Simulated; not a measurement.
CrB-type GdSi

Method: PBE+U (U_eff = 6 eV on Gd 4f), scalar-relativistic; collinear spin; PAW, 420 eV, Γ-centred 8×8×8 mesh, 0.05 eV Gaussian smearing. The datasets are the program's generated set soft_2.

```yaml
crystal:
  lattice:
    - [2.14670, -5.37416, 0.00000]
    - [2.14670, 5.37416, 0.00000]
    - [0.00000, 0.00000, 3.88313]
  atoms:
    - { symbol: Gd, position: [0.85755, 0.14245, 0.25000] }
    - { symbol: Gd, position: [0.14245, 0.85755, 0.75000] }
    - { symbol: Si, position: [0.57264, 0.42736, 0.25000] }
    - { symbol: Si, position: [0.42736, 0.57264, 0.75000] }
```

The start was a prototype's sites filled with these elements. The Crystallography Open Database lists the compound in space group Pnma, so this is a trial structure.

Magnetic state: ferromagnetic, site spin moments Gd 7.17 μB.

The cell above was scaled in volume, and shape and atoms were relaxed at each volume within its symmetry. Energies are counted from the cell above.

The cell is relaxed to zero pressure at this level.

```
V (Å³/atom)  ΔE (meV/atom)  P from the stress (GPa)
     21.503          10.03                     3.73
     21.951           2.41                     1.77
     22.399           0.00                    -0.01
     22.847           2.30                    -1.61
     23.295           8.84                    -3.05
```

Problem. Do the energies and the pressures agree? Compare −ΔE/ΔV between neighbouring points (1 meV/Å³ = 0.1602 GPa) with the mean of their pressures.

Solution. 
| interval (Å³/atom) | −ΔE/ΔV (GPa) | mean P (GPa) |
| --- | --- | --- |
| 21.50 to 21.95 | 2.7 | 2.7 |
| 21.95 to 22.40 | 0.9 | 0.9 |
| 22.40 to 22.85 | -0.8 | -0.8 |
| 22.85 to 23.30 | -2.3 | -2.3 |
They differ by 0.02 GPa at most.

Problem. What do the two routes give for V0, B0 and B0′?

Solution. A third-order Birch–Murnaghan fit of the energies: V0 = 22.40 Å³/atom, B0 = 84 GPa, B0′ = 4.2. A polynomial of P in ln V, with B = −dP/d ln V at P = 0: V0 = 22.40 Å³/atom, B0 = 84 GPa, B0′ = 4.1.

B0·V0 = 84.1 GPa × 22.40 Å³ = 11.76 eV/atom sets the scale: near the minimum ΔE ≈ ½ B0 V0 x², with x = V/V0 − 1, and a pressure of 0.8 GPa squeezes the volume by about 1 %. At the ends of the curve: x = −4.0 % predicts 9.4 meV/atom and the run gives 10.0; x = +4.0 % predicts 9.5 meV/atom and the run gives 8.8. The curve is steeper than the parabola on the compressed side and flatter on the expanded side: the bulk modulus rises with pressure.

No spin–orbit coupling, a notable omission for heavy elements. The run wasn't fully tested for a lower electronic state. Site moments are of spin, integrated over atomic spheres.

Timing: 5 of the runs behind this (inputs of 4 atoms) took 1.9 to 2.3 min of wall time each (median 2.1 min), on 2 threads of Arm Neoverse V2. Launch command: `dft run input.yaml --threads 2 --pin off --max-ram 2662MiB --backend cpu --events-out ev --progress --plain --runs-dir out`. The hosts were shared with other jobs. The program was a development build.
